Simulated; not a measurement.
Start of a relaxation of SiGe2C3:

```cif
data_structure
_symmetry_space_group_name_H-M 'P 1'
_symmetry_Int_Tables_number 1
_cell_length_a 6.7459
_cell_length_b 6.7459
_cell_length_c 6.7459
_cell_angle_alpha 53.570
_cell_angle_beta 53.570
_cell_angle_gamma 53.570
_cell_volume 184.41
loop_
_atom_site_label
_atom_site_type_symbol
_atom_site_fract_x
_atom_site_fract_y
_atom_site_fract_z
_atom_site_occupancy
Si1 Si 0.00000 0.00000 0.00000 1
Si2 Si 0.66667 0.66667 0.66667 1
Ge1 Ge 0.33333 0.33333 0.33333 1
Ge2 Ge 0.83333 0.50000 0.16667 1
Ge3 Ge 0.50000 0.16667 0.83333 1
Ge4 Ge 0.16667 0.83333 0.50000 1
C1 C 0.87167 0.87167 0.87167 1
C2 C 0.53833 0.53833 0.53833 1
C3 C 0.20500 0.20500 0.20500 1
C4 C 0.70500 0.37167 0.03833 1
C5 C 0.37167 0.03833 0.70500 1
C6 C 0.03833 0.70500 0.37167 1
```

Theory: DFT PBE, scalar-relativistic, plane waves, PAW. Cutoff 420 eV, Gaussian smearing, Γ-centred meshes. Cell and atoms relax first on a coarse mesh and then on a converged one. In between, the cell is made exact in the group found at 0.06 Å. The steps can't lower the symmetry of their start. No spin polarisation.

A guess keeps its type if space group and coordination stay and the shape of the cell changes little (axis ratios within about 15 %, angles within 6°); the volume may change.

Task: Will the relaxed cell still be of the starting type?

Result: It keeps its type. The symmetry stays R3 (No. 146). The volume per atom shrinks by 24.4 %, from 15.4 to 11.6 Å³. The shortest distance goes from 2.13 Å (Ge–C and Si–C) to 1.91 Å (Si–C). The ratio c/a of the conventional cell changes by a factor of 1.00. Counting neighbours within 15 % of an atom's shortest distance, the start has C 4, Ge 4, Si 4 and the end C 4, Ge 4, Si 4.

The last run used a 6×6×6 mesh for its 12-atom cell and Gaussian smearing of 0.02 eV. A structure relaxed within its symmetry needn't be a true minimum.

Wall time of the runs with 12 atoms in the input, where recorded: PBE single point, 16 s; PBE cell relaxation (3 runs), 2.1 to 4.6 min each. They ran on one thread of Intel Xeon at 2.5 GHz (Skylake/Cascade Lake). Launch command: `dft run input.yaml --threads 1 --pin off --max-ram 2560MiB --backend cpu --events-out ev --progress --plain --runs-dir out`. The times give a sense of scale, and aren't a controlled comparison. The hosts were shared with other jobs. The program was a development build.
